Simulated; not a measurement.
The calculation used DFT, PBE, all-electron PAW with datasets made for the crystal, scalar-relativistic.

Each compound is held at the geometry listed; prototypes and MP cells needn't be known phases (conventional cell, sites, settings):

MgF2: P-3m1, a = 3.11 Å, b = 3.11 Å, c = 5.15 Å, α = 90.00°, β = 90.00°, γ = 120.00°; Mg 1a (0.000 0.000 0.000), F 2d (0.333 0.667 0.183); CdI2 type, relaxed by us; 13×13×7 k mesh, smearing 0.05 eV, no spin
BaF2: P-3m1, a = 4.20 Å, b = 4.20 Å, c = 5.41 Å, α = 90.00°, β = 90.00°, γ = 120.00°; Ba 1a (0.000 0.000 0.000), F 2d (0.333 0.667 0.181); CdI2 type, relaxed by us; 12×12×7 k mesh, smearing 0.08 eV, no spin
BeF2: P-3m1, a = 2.61 Å, b = 2.61 Å, c = 5.25 Å, α = 90.00°, β = 90.00°, γ = 120.00°; Be 1a (0.000 0.000 0.000), F 2d (0.333 0.667 0.172); CdI2 type, relaxed by us; 16×16×9 k mesh, smearing 0.05 eV, no spin
PbF2: P-3m1, a = 3.98 Å, b = 3.98 Å, c = 5.08 Å, α = 90.00°, β = 90.00°, γ = 120.00°; Pb 1a (0.000 0.000 0.000), F 2d (0.333 0.667 0.197); CdI2 type, relaxed by us; 14×14×8 k mesh, smearing 0.05 eV, no spin
GeF2: P-3m1, a = 3.59 Å, b = 3.59 Å, c = 5.05 Å, α = 90.00°, β = 90.00°, γ = 120.00°; Ge 1a (0.000 0.000 0.000), F 2d (0.333 0.667 0.193); CdI2 type, relaxed by us; 16×16×9 k mesh, smearing 0.05 eV, no spin
CaF2: P-3m1, a = 3.61 Å, b = 3.61 Å, c = 5.09 Å, α = 90.00°, β = 90.00°, γ = 120.00°; Ca 1a (0.000 0.000 0.000), F 2d (0.333 0.667 0.188); CdI2 type, relaxed by us; 13×13×7 k mesh, smearing 0.05 eV, no spin

Small gradients in metals are mesh-sensitive.

Spin–orbit coupling is left out, though it moves levels of the heavy atoms by tenths of an eV or more.

(1) Order by Vzz at F, lowest value first.
A. GeF2 (P-3m1)
B. MgF2 (P-3m1)
C. BaF2 (P-3m1)
D. CaF2 (P-3m1)
E. PbF2 (P-3m1)
F. BeF2 (P-3m1)

Answers

(1) F (-3.95×10²¹ V/m²), A (-3.50×10²¹ V/m²), B (-3.10×10²¹ V/m²), E (-2.75×10²¹ V/m²), D (-1.51×10²¹ V/m²), C (-0.42×10²¹ V/m²).

Cost: 6 timed runs behind this (inputs of 3 atoms) needed 15 to 35 s of wall time each (median 27 s), on one thread (processor not recorded). Launch command of the longest: `dft run input.yaml --threads 1 --pin off --max-ram 3072MiB --backend cpu --events-out ev --progress --plain --runs-dir out`. The program was a development build.
